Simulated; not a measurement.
# Cs on Ir(111): change of the work function

How does one ordered layer of Cs (fcc site) change the work function of Ir(111), and what dipole does each adsorbate carry?

Method: plane-wave DFT, PBE, built-in PAW.

### Step 1. Set-up

The cell holds 4 atoms: 4 Ir. Its edges and angles: a = 2.715 Å, b = 2.715 Å, c = 24.651 Å, α = 90.0°, β = 90.0°, γ = 60.0°. Vacuum lies along c.

### Step 2. The clean slab

The bare slab comes first, as the zero from which every change is counted. The two lowest layers are held at bulk places and the upper ones relax. The dipole correction removes the false field that a one-sided slab makes across the periodic vacuum, so each face gets a flat vacuum level of its own.

File input.yaml:

```yaml
crystal:
  lattice:
    - [2.7152900398, 0.0, 0.0]
    - [1.3576450199, 2.3515101531, 0.0]
    - [0.0, 0.0, 24.6510751011]
  atoms:
    - { symbol: Ir, position: [0.0, 0.0, 0.3650956383] }
    - { symbol: Ir, position: [0.3333333333, 0.3333333333, 0.4550318794] }
    - { symbol: Ir, position: [0.6666666667, 0.6666666667, 0.5449681206] }
    - { symbol: Ir, position: [0.0, 0.0, 0.6349043617] }
kpoints:
  mp_grid: { grid: [13, 13, 1] }
hamiltonian:
  xc: pbe
scf:
  occupations: { method: fermi_dirac, width: 0.1 }
  convergence: { dr2_threshold: 1.0e-08 }
efield:
  axis: 3
  dipole_correction: true
  ramp_position: 0.97
  ramp_width: 0.06
relax:
  f_tol: 0.02
  max_steps: 60
  constraints: [{ sites: [0, 1] }]
output:
  write_potential: true
  write_density: true
  volumetric_format: npy
```

Launch:

```bash
dft run input.yaml --threads 4 --pin off --max-ram 6144MiB --backend cpu --events-out ev --progress --plain --runs-dir out
```

Numbers of over 12 decimals in the logs are rounded to 6 here.

The log of the run:

```text
Engine: dft, aarch64-unknown-linux-gnu
Pseudopotentials: kind: paw
Pseudopotential: Ir, paw, valence charge 17, recommended cutoff 420 eV (normal), Ir.paw
Functional definition: PBE
  parameter kappa = 0.804
  parameter beta = 0.066725
  exchange = pbe_x(kappa = kappa, mu = beta*pi^2/3)
  correlation = pbe_c(beta = beta)
Crystal: 4 atoms, lattice volume = 157.398 Å³
Basis set: ecut = 420 eV, 3101 PW (Γ), exchange–correlation on 40×40×360 points (8 copies of the dense FFT grid, shifted against one another)
Bands: 41, of which v1, the nominal top of the filled ones, is band 34 counted from 1 (33 counted from 0)
Symmetry: 6 space group operations
k-points: 21 of 169 (time reversal used)
Non-local potential: Ir, projectors of the file, l = 0: 3, l = 1: 2, l = 2: 2, l = 3: 1
PAW form: soft (Blöchl's): semilocal exchange-correlation on the pseudo side does not see the compensation charge
PAW one-centre angular grid: Ir, 590 points (default); XC on 64 Gauss nodes
Initial density: superposition of atomic densities (neutral atoms: chi_scale 0, normalization atom), corrected by the library's trained network
Initial wavefunctions: pseudopotential atomic-orbital guess
Functional: x = pbe(κ = 0.804, μ = 0.219515), c = pbe(β = 0.066725)
SCF iter   1: F=—  HF=-47739.526594 eV  |F-HF|=—  |Δ(HF+E_count)|=         —  Δρ=7.51e-3  dr2=5.66e-1  ethr=1.77e-3  p=0.000 e·Å  D=9.34e-15 V/Å  ΔV_dip=-0.00 eV  dr2_dipole=1.02e-7  V_vac-E_F(+/−)=5.19/5.19 eV  ⟨swp⟩=7.9  Hψ=3938  notcnv=0  defer=2
efield: sawtooth ramp at fractional position 0.9700 (set: `efield.ramp_position`, or a place that a band, a saddle search or an elastic batch's reference lends), width 0.0600; the density the first Hamiltonian is built on has a dipole p = 0.000 e·Å; the dipole correction subtracts the counter field D = 9.34e-15 V/Å, which shifts the + side's vacuum level by -0.00 eV against the − side's; the planar-averaged density in the ramp window peaks in size at 1.1e-5 e/Å³
preconditioner: auto → LDOS  [metal: Δε(μ)=0.042 eV  Ē_g=6.292 eV  σ=0.100 eV  W_gap=0.10  n_scr=18 (ndim 8)  ℏωp=17.8 eV  f_vac=0.579  D(μ)=4.60/eV (n_scr^D=18)  β→1.0]
SCF iter   2: F=—  HF=-47739.515330 eV  |F-HF|=—  |Δ(HF+E_count)|=   1.13e-2  Δρ=2.57e-3  dr2=8.39e-3  ethr=8.32e-4  p=0.000 e·Å  D=1.37e-5 V/Å  ΔV_dip=-0.00 eV  dr2_dipole=2.17e-7  V_vac-E_F(+/−)=5.44/5.44 eV  ⟨swp⟩=1.9  Hψ=1062  notcnv=0  defer=4
SCF iter   3: F=—  HF=-47739.513469 eV  |F-HF|=—  |Δ(HF+E_count)|=   1.86e-3  Δρ=1.49e-3  dr2=3.43e-3  ethr=1.23e-5  p=-0.000 e·Å  D=-2.64e-6 V/Å  ΔV_dip=0.00 eV  dr2_dipole=3.95e-10  V_vac-E_F(+/−)=5.51/5.51 eV  ⟨swp⟩=3.8  Hψ=2039  notcnv=0  defer=4
SCF iter   4: F=—  HF=-47739.512661 eV  |F-HF|=—  |Δ(HF+E_count)|=   8.09e-4  Δρ=1.25e-4  dr2=7.23e-5  ethr=5.04e-6  p=-0.000 e·Å  D=-1.70e-6 V/Å  ΔV_dip=0.00 eV  dr2_dipole=9.32e-13  V_vac-E_F(+/−)=5.49/5.49 eV  ⟨swp⟩=2.0  Hψ=1251  notcnv=0  defer=4
SCF iter   5: F=—  HF=-47739.512659 eV  |F-HF|=—  |Δ(HF+E_count)|=   1.91e-6  Δρ=4.33e-5  dr2=6.25e-6  ethr=1.06e-7  p=-0.000 e·Å  D=-1.13e-6 V/Å  ΔV_dip=0.00 eV  dr2_dipole=2.50e-11  V_vac-E_F(+/−)=5.50/5.50 eV  ⟨swp⟩=3.1  Hψ=1767  notcnv=0  defer=4
SCF iter   6: F=—  HF=-47739.512651 eV  |F-HF|=—  |Δ(HF+E_count)|=   7.26e-6  Δρ=1.71e-5  dr2=6.68e-7  ethr=9.19e-9  p=-0.000 e·Å  D=-6.14e-7 V/Å  ΔV_dip=0.00 eV  dr2_dipole=4.66e-11  V_vac-E_F(+/−)=5.50/5.50 eV  ⟨swp⟩=2.1  Hψ=1308  notcnv=0  defer=4
SCF iter   7: F=—  HF=-47739.512652 eV  |F-HF|=—  |Δ(HF+E_count)|=   4.05e-7  Δρ=8.11e-6  dr2=3.52e-7  ethr=9.82e-10  p=-0.000 e·Å  D=-3.27e-7 V/Å  ΔV_dip=0.00 eV  dr2_dipole=6.72e-12  V_vac-E_F(+/−)=5.50/5.50 eV  ⟨swp⟩=3.2  Hψ=1801  notcnv=0  defer=4
SCF iter   8: F=—  HF=-47739.512652 eV  |F-HF|=—  |Δ(HF+E_count)|=   4.54e-8  Δρ=2.37e-6  dr2=1.88e-8  ethr=5.18e-10  p=-0.000 e·Å  D=-1.41e-7 V/Å  ΔV_dip=0.00 eV  dr2_dipole=1.79e-14  V_vac-E_F(+/−)=5.50/5.50 eV  ⟨swp⟩=2.0  Hψ=1234  notcnv=0  defer=4
SCF iter   9: F=-47739.512652 eV  HF=-47739.512652 eV  |F-HF|=6.55e-9  |Δ(HF+E_count)|=   5.40e-8  Δρ=4.55e-7  dr2=3.64e-10  ethr=1.47e-11  p=-0.000 e·Å  D=-2.45e-8 V/Å  ΔV_dip=0.00 eV  dr2_dipole=2.73e-13  V_vac-E_F(+/−)=5.50/5.50 eV  ⟨swp⟩=11.1  Hψ=6494  notcnv=0
SCF 1 converged in 9 iterations: F = -47739.512652 eV  dr2 = 3.64e-10
  greatest PAW one-centre occupation: 1.000 electrons in one spin orbital (limit 2), on the Ir atom at site 2 (counted from 0), in its partial waves of l = 0
relax step   1: F+E_penalty+E_count = -47739.51265183 eV  Δ(F+E_penalty+E_count) = +0.000e0 eV  max|allowed force component| = 1.219e-1 eV/Å  Δτ_max = 0.0000 Å  (9 SCF iters, accepted)
Initial density: handed on by an earlier stage of this run
Initial wavefunctions: those handed on with the density
iter 1 solved again at ethr=1.31e-4 eV; its pass at ethr=3.10e-3 eV (dr2=8.94e-2 eV) is discarded
SCF iter   1: F=—  HF=-47739.513436 eV  |F-HF|=—  |Δ(HF+E_count)|=         —  Δρ=2.33e-3  dr2=8.23e-2  ethr=1.31e-4  p=-0.000 e·Å  D=-2.89e-7 V/Å  ΔV_dip=0.00 eV  dr2_dipole=3.34e-2  V_vac-E_F(+/−)=5.49/5.49 eV  ⟨swp⟩=1.8  Hψ=2480  notcnv=0  defer=4
efield: sawtooth ramp at fractional position 0.9700 (set: `efield.ramp_position`, or a place that a band, a saddle search or an elastic batch's reference lends), width 0.0600; the density the first Hamiltonian is built on has a dipole p = -0.000 e·Å; the dipole correction subtracts the counter field D = -2.89e-7 V/Å, which shifts the + side's vacuum level by +0.00 eV against the − side's; the planar-averaged density in the ramp window peaks in size at 2.7e-6 e/Å³
preconditioner: auto → LDOS  [metal: Δε(μ)=0.064 eV  Ē_g=6.335 eV  σ=0.100 eV  W_gap=0.16  n_scr=18 (ndim 8)  ℏωp=17.8 eV  f_vac=0.582  D(μ)=4.81/eV (n_scr^D=18)  β→1.0]
SCF iter   2: F=—  HF=-47739.512639 eV  |F-HF|=—  |Δ(HF+E_count)|=   7.97e-4  Δρ=8.56e-4  dr2=2.51e-3  ethr=1.21e-4  p=0.001 e·Å  D=1.72e-3 V/Å  ΔV_dip=-0.04 eV  dr2_dipole=1.53e-4  V_vac-E_F(+/−)=5.46/5.51 eV  ⟨swp⟩=1.9  Hψ=1012  notcnv=0  defer=4
SCF iter   3: F=—  HF=-47739.511945 eV  |F-HF|=—  |Δ(HF+E_count)|=   6.95e-4  Δρ=4.97e-4  dr2=1.69e-3  ethr=3.69e-6  p=0.000 e·Å  D=4.83e-4 V/Å  ΔV_dip=-0.01 eV  dr2_dipole=1.76e-5  V_vac-E_F(+/−)=5.49/5.50 eV  ⟨swp⟩=3.1  Hψ=1898  notcnv=0  defer=4
SCF iter   4: F=—  HF=-47739.511630 eV  |F-HF|=—  |Δ(HF+E_count)|=   3.15e-4  Δρ=7.92e-5  dr2=3.46e-5  ethr=2.49e-6  p=0.001 e·Å  D=8.30e-4 V/Å  ΔV_dip=-0.02 eV  dr2_dipole=6.04e-7  V_vac-E_F(+/−)=5.48/5.50 eV  ⟨swp⟩=2.0  Hψ=1244  notcnv=0  defer=4
SCF iter   5: F=—  HF=-47739.511639 eV  |F-HF|=—  |Δ(HF+E_count)|=   8.76e-6  Δρ=4.03e-5  dr2=6.57e-6  ethr=5.09e-8  p=0.001 e·Å  D=7.62e-4 V/Å  ΔV_dip=-0.02 eV  dr2_dipole=1.27e-7  V_vac-E_F(+/−)=5.48/5.50 eV  ⟨swp⟩=2.8  Hψ=1551  notcnv=0  defer=4
SCF iter   6: F=—  HF=-47739.511629 eV  |F-HF|=—  |Δ(HF+E_count)|=   9.75e-6  Δρ=1.01e-5  dr2=3.28e-7  ethr=9.66e-9  p=0.001 e·Å  D=7.06e-4 V/Å  ΔV_dip=-0.02 eV  dr2_dipole=9.96e-9  V_vac-E_F(+/−)=5.49/5.50 eV  ⟨swp⟩=2.1  Hψ=1286  notcnv=0  defer=4
SCF iter   7: F=—  HF=-47739.511629 eV  |F-HF|=—  |Δ(HF+E_count)|=   2.33e-7  Δρ=3.75e-6  dr2=2.57e-8  ethr=4.82e-10  p=0.001 e·Å  D=6.88e-4 V/Å  ΔV_dip=-0.02 eV  dr2_dipole=4.16e-11  V_vac-E_F(+/−)=5.49/5.50 eV  ⟨swp⟩=2.9  Hψ=1545  notcnv=0  defer=4
SCF iter   8: F=-47739.511629 eV  HF=-47739.511629 eV  |F-HF|=2.99e-9  |Δ(HF+E_count)|=   8.24e-8  Δρ=9.48e-7  dr2=5.56e-9  ethr=1.47e-11  p=0.001 e·Å  D=6.76e-4 V/Å  ΔV_dip=-0.02 eV  dr2_dipole=4.24e-10  V_vac-E_F(+/−)=5.49/5.50 eV  ⟨swp⟩=10.9  Hψ=6517  notcnv=0
SCF 2 converged in 8 iterations: F = -47739.511629 eV  dr2 = 5.56e-9
relax step   2: F+E_penalty+E_count = -47739.51162922 eV  Δ(F+E_penalty+E_count) = +1.023e-3 eV  max|allowed force component| = 1.867e-1 eV/Å  Δτ_max = 0.0364 Å  (8 SCF iters, rejected (line search))
SCF iter   1: F=—  HF=-47739.514139 eV  |F-HF|=—  |Δ(HF+E_count)|=         —  Δρ=1.44e-3  dr2=3.02e-2  ethr=4.57e-4  p=0.001 e·Å  D=6.76e-4 V/Å  ΔV_dip=-0.02 eV  dr2_dipole=1.21e-2  V_vac-E_F(+/−)=5.49/5.51 eV  ⟨swp⟩=2.8  Hψ=1456  notcnv=0  defer=4
efield: sawtooth ramp at fractional position 0.9700 (set: `efield.ramp_position`, or a place that a band, a saddle search or an elastic batch's reference lends), width 0.0600; the density the first Hamiltonian is built on has a dipole p = 0.001 e·Å; the dipole correction subtracts the counter field D = 6.76e-4 V/Å, which shifts the + side's vacuum level by -0.02 eV against the − side's; the planar-averaged density in the ramp window peaks in size at 2.3e-6 e/Å³
preconditioner: auto → LDOS  [metal: Δε(μ)=0.061 eV  Ē_g=6.309 eV  σ=0.100 eV  W_gap=0.15  n_scr=18 (ndim 8)  ℏωp=17.8 eV  f_vac=0.581  D(μ)=4.80/eV (n_scr^D=18)  β→1.0]
SCF iter   2: F=—  HF=-47739.513781 eV  |F-HF|=—  |Δ(HF+E_count)|=   3.57e-4  Δρ=5.16e-4  dr2=8.42e-4  ethr=4.44e-5  p=-0.000 e·Å  D=-1.42e-4 V/Å  ΔV_dip=0.00 eV  dr2_dipole=2.34e-5  V_vac-E_F(+/−)=5.50/5.50 eV  ⟨swp⟩=2.0  Hψ=1161  notcnv=0  defer=4
SCF iter   3: F=—  HF=-47739.513551 eV  |F-HF|=—  |Δ(HF+E_count)|=   2.30e-4  Δρ=3.27e-4  dr2=7.04e-4  ethr=1.24e-6  p=0.000 e·Å  D=4.46e-4 V/Å  ΔV_dip=-0.01 eV  dr2_dipole=7.86e-6  V_vac-E_F(+/−)=5.49/5.50 eV  ⟨swp⟩=3.0  Hψ=1916  notcnv=0  defer=4
SCF iter   4: F=—  HF=-47739.513421 eV  |F-HF|=—  |Δ(HF+E_count)|=   1.30e-4  Δρ=4.96e-5  dr2=1.22e-5  ethr=1.04e-6  p=0.000 e·Å  D=2.20e-4 V/Å  ΔV_dip=-0.01 eV  dr2_dipole=2.20e-8  V_vac-E_F(+/−)=5.50/5.50 eV  ⟨swp⟩=2.0  Hψ=1261  notcnv=0  defer=4
SCF iter   5: F=—  HF=-47739.513421 eV  |F-HF|=—  |Δ(HF+E_count)|=   6.11e-7  Δρ=2.38e-5  dr2=2.44e-6  ethr=1.80e-8  p=0.000 e·Å  D=2.48e-4 V/Å  ΔV_dip=-0.01 eV  dr2_dipole=4.51e-8  V_vac-E_F(+/−)=5.50/5.50 eV  ⟨swp⟩=3.0  Hψ=1606  notcnv=0  defer=4
SCF iter   6: F=—  HF=-47739.513410 eV  |F-HF|=—  |Δ(HF+E_count)|=   1.11e-5  Δρ=6.15e-6  dr2=1.66e-7  ethr=3.59e-9  p=0.000 e·Å  D=2.70e-4 V/Å  ΔV_dip=-0.01 eV  dr2_dipole=8.50e-14  V_vac-E_F(+/−)=5.50/5.50 eV  ⟨swp⟩=2.0  Hψ=1241  notcnv=0  defer=4
SCF iter   7: F=-47739.513410 eV  HF=-47739.513410 eV  |F-HF|=3.41e-8  |Δ(HF+E_count)|=   1.09e-7  Δρ=2.28e-6  dr2=8.05e-9  ethr=1.47e-11  p=0.000 e·Å  D=2.76e-4 V/Å  ΔV_dip=-0.01 eV  dr2_dipole=8.06e-12  V_vac-E_F(+/−)=5.50/5.50 eV  ⟨swp⟩=9.7  Hψ=7469  notcnv=0
SCF 3 converged in 7 iterations: F = -47739.513410 eV  dr2 = 8.05e-9
relax step   3: F+E_penalty+E_count = -47739.51341019 eV  Δ(F+E_penalty+E_count) = -7.584e-4 eV  max|allowed force component| = 2.246e-3 eV/Å  Δτ_max = 0.0142 Å  (7 SCF iters, accepted)
NSCF: frozen V_eff on 21 k-points
the band table was solved once a step of the walk had ended and its energy, with any forces and stress, was formed, with the checks that follow a solve (4174 applications of the Hamiltonian). They found nothing against the state; the energy, forces and stress were not computed again (output.eigenvalues in the input reference)
WARN: The input density's exchange-correlation potential varies sharply where the density is thin. Do not read a vacuum level from v_tot or v_xc, or from such a field of the output density. On a cell that repeats whose density bears no net charge and no dipole along the vacuum's axis use v_es (v_loc + v_h of the components); under efield.dipole_correction with no amplitude use v_es + v_field, which holds any external [...]
SCF converged after 7 iterations
Free energy (F): -47739.513410 eV
Harris-Foulkes:  -47739.513410 eV  (|F-HF|=3.41e-8)
Internal energy: -47739.356652 eV  (E = F + TS)
E sigma→0 (E₀):  -47739.435031 eV
Entropy (-TS):   -0.156758 eV (-39.190 meV/atom)
Fermi energy:    5.732425 eV
Dipole field:    D = 0.000272 V/Å  (p = 0.000237 e·Å, saw-weighted, corrected)
Work function:   Φ+ = 5.4952 eV   Φ− = 5.5019 eV
Levels:          The Fermi level and band energies are counted from a zero that moves with the ramp; work functions are not
--- Per-component energies (eV) ---
  E_band       = -1671.883521
  E_kinetic    = 2486.273299
  E_local      = -117396.037324  (includes V_loc(G=0)·N_el)
  E_nonlocal   = 291.673153
  E_hartree    = 57534.790927
  E_xc         = -1068.594073
  E_vxc        = -1195.853089  (∫ρ·V_xc dr)
  E_paw        = -36893.580824  (= ΣΔE_a)
  E_vpaw       = -927.511904  (= ΣTr[D̂ρ^β])
  E_aug_tail   = 0.000219  (compensation charges beyond the density's cutoff)
  E_efield     = 0.000000  (sawtooth field / dipole correction)
  E_vefield    = 0.000077  (∫n·V_field dr)
  E_ewald      = 47306.117972
  E_smearing   = -0.156758  (= −TS)
  E_closure    = 0.000000  (closes the sum)
  Σ components = -47739.513410   (vs F -47739.513410, Δ=0.00e0)
--- Forces (eV/Å), atoms counted from 1 ---
  atom   1  Ir     0.00000000    -0.00000000     0.11581472
  atom   2  Ir     0.00000000    -0.00000000    -0.11803095
  atom   3  Ir    -0.00000000     0.00000000    -0.00003545
  atom   4  Ir     0.00000000     0.00000000     0.00224612
  max |Σ_I F_I| component: 5.56e-6 eV/Å
--- Band table (eV; the first three rows and the last of 21) ---
  k-point 0: bands = [... 30 lower, 2.8529, 4.5433, 4.5433, 4.9120, 4.9120, 5.0242, 5.8655, 5.8655, ... 3 higher]
  k-point 1: bands = [... 30 lower, 3.0271, 4.3391, 4.3957, 4.4611, 4.9328, 4.9567, 5.2780, 5.8642, ... 3 higher]
  k-point 2: bands = [... 30 lower, 3.5191, 3.7535, 3.9292, 4.2812, 4.4987, 4.9713, 5.7164, 5.8571, ... 3 higher]
  k-point 20: bands = [... 30 lower, 4.4282, 4.4427, 5.4788, 6.0284, 6.1730, 6.4038, 10.6295, 11.7489, ... 3 higher]
--- Relaxed structure (3 steps of the walk, 2 accepted, 0 SCFs on fresh bases) ---
  F+E_penalty+E_count = -47739.51341019 eV   max|allowed force component| = 2.246e-3 eV/Å
  atoms:
    - { symbol: Ir, position: [0.0, 0.0, 0.365096] }
    - { symbol: Ir, position: [0.333333, 0.333333, 0.4550318794] }
    - { symbol: Ir, position: [0.666667, 0.666667, 0.544868] }
    - { symbol: Ir, position: [-6.7270873544554495e-19, 0, 0.634326] }
```

Run time: 8.5 s. Hardware: 4 threads of Arm Neoverse V2, shared host; peak memory 0.47 GiB; 33 s of CPU time.

The steps of the relaxation:

```
step  energy less that of the first step (eV)  largest force component (eV/Å)
   1                                   0.0000                          0.1219
   2                                   0.0010                          0.1867
   3                                  -0.0008                          0.0022
```

Relaxation step 2 was tried and not accepted.

Forces are held to the 6 operations that the run works with; a distortion that breaks them can't arise in this run.

The atoms that moved most (Å):

| atom | dx | dy | dz | length |
| --- | --- | --- | --- | --- |
| Ir4 | 0.000 | 0.000 | -0.014 | 0.014 |

Numbers from this step:

```yaml
energy_at_zero_smearing: -47739.4350 eV
work_function_upper_face: 5.495 eV
dipole_along_the_normal: 2.37e-4 e·Å
```

Running mean over 2.217 Å of the planar mean; the ramp of the sawtooth is left out. The electron's electrostatic potential energy less the Fermi level by z:

z (Å), electron's electrostatic potential energy less the Fermi level (eV) and a bar from the least value:
```
      3.5        5.5 ##############################
      4.0        5.5 ##############################
      4.5        5.5 ##############################
      5.0        5.5 ##############################
      5.5        5.5 ##############################
      6.0        5.4 ##############################
      6.5        5.2 ##############################
      7.0        4.3 ############################
      7.5        0.8 #######################
      8.0       -5.5 #############
      8.5      -10.8 ####
      9.0      -12.7 #
      9.5      -13.1 #
     10.0      -13.3 #
     10.5      -13.4 
     11.0      -13.5 
     11.5      -13.6 
     12.0      -13.6 
     12.5      -13.6 
     13.0      -13.6 
     13.5      -13.6 
     14.0      -13.6 
     14.5      -13.5 
     15.0      -13.3 #
     15.5      -12.9 #
     16.0      -11.7 ###
     16.5       -7.2 ##########
     17.0       -0.8 ####################
     17.5        3.7 ###########################
     18.0        5.0 #############################
     18.5        5.4 ##############################
     19.0        5.5 ##############################
     19.5        5.5 ##############################
     20.0        5.5 ##############################
     20.5        5.5 ##############################
     21.0        5.5 ##############################
     21.5        5.5 ##############################
```

The relaxation took 3 steps and lowered the energy by 7.6e-4 eV; the largest force on the free atoms ends at 0.0022 eV/Å.

The work function of the upper face is 5.50 eV.

[end of part 1 of 5]

[Logs are printed without paths, hosts, clocks, repeated set-up lines and the standing remarks that a program may print on its own settings, such as how far it seeks lower states.]

[Hosts, paths, dates, database ids (printed as entryN), source tags and the programs' standing remarks are cut or masked in the printed files.]

[Maps of the electrostatic potential energy from the program leave out the sawtooth potential of an applied field or a dipole correction, so their vacuum need not be flat; planar profiles and work functions include it.]
